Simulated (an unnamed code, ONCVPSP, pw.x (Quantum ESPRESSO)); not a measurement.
## Equation-of-state test of one ONCV potential (Co)

Co (Z = 27), optimised norm-conserving Vanderbilt (ONCV), made with ONCVPSP 4.0.1.1 (patched build) (PBE, scalar-relativistic). Core [Ar], reference 3d7 4s2. Waves: 4s: rc 2.50 bohr, ncon 4, nbas 7, qcut 3 1/bohr, 1 projector; p scattering state at 0.25 Ha: rc 2.55 bohr, ncon 4, nbas 7, qcut 2.6 1/bohr, 3 projectors, debl 3 Ha; 3d: rc 1.65 bohr, ncon 4, nbas 9, qcut 10.6 1/bohr, 3 projectors, debl 2.1 Ha. Local part: polynomial inside 1.45 bohr (lpopt 3, dvloc0 0 Ha). Core correction: Teter function, fcfact 5.25, rcfact 1.35.

In the p channel the program set the typed energies aside and used 0.050, 3.050, 6.050 Ha.

Atomic tests: cutoffs needed: 41 Ha and 46 Ha (the cutoffs (Ha) at which the residual kinetic energy of the hardest occupied pseudo-wave falls to 1 and 0.1 mHa per electron); ghost test: no bound ghost flagged; GHOST(+) flagged for s at 8.8 eV, p at 250.6 eV; largest excitation error: -68 meV (all-electron minus pseudo) for 3d6 4s0, out of 4 test configurations.

Crystal test: bcc Co in pw.x 7.5, no spin, 17³ k-points, Fermi–Dirac smearing 0.01 Ry, cutoffs 110/440 Ry. The reference is all-electron LAPW (unnamed code) with the same functional, mesh and smearing; V0 and B0 come from Birch–Murnaghan fits to the pressures at five volumes. Errors are pseudo minus all-electron; Δ is the rms difference of the E(V) curves that follow from these fits, minima aligned, over ±6 % about the mean V0. Mesh and smearing are coarse, so the numbers serve the comparison and aren't converged zero-temperature values; the lattice is a test structure that the element need not adopt. Spin polarisation and strong correlation are left out, which matters for this element.

| V (Å³/atom) | P all-electron (GPa) | P pseudo (GPa) |
| --- | --- | --- |
| 10.087 | 13.21 | 13.14 |
| 10.353 | 6.01 | 5.94 |
| 10.618 | -0.22 | -0.30 |
| 10.883 | -5.61 | -5.72 |
| 11.149 | -10.27 | -10.42 |

All-electron: a0 = 2.768 Å (V0 = 10.61 Å³/atom), B0 = 232.6 GPa.

Pseudopotential: mean pressure error (GPa): -0.09; a0 (Å): 2.768; a0 error (%): -0.01; B0 error (%): +0.5; Δ (meV/atom): 0.2. The largest radius (2.55 bohr) exceeds half the bond length (2.27 bohr), so the spheres overlap, which is one possible source of error among others. The generator flags a localised state at positive energy (s at 9 eV).

Task: At the middle volume, how do free energy and pressure move when the wave cutoff is lowered (ecutrho kept at four times it)?

Result:

| cutoff (Ry) | shift of F (meV/atom) | shift of P (GPa) |
| --- | --- | --- |
| 50 | +15354.5 | -834.29 |
| 66 | +2108.8 | -198.95 |
| 88 | +41.8 | -8.37 |

The run at the middle volume (165 k-points, 7 iterations) took about 26 s on one core of a shared host (Neoverse-V1, 32 threads, 124 GiB, load 26).
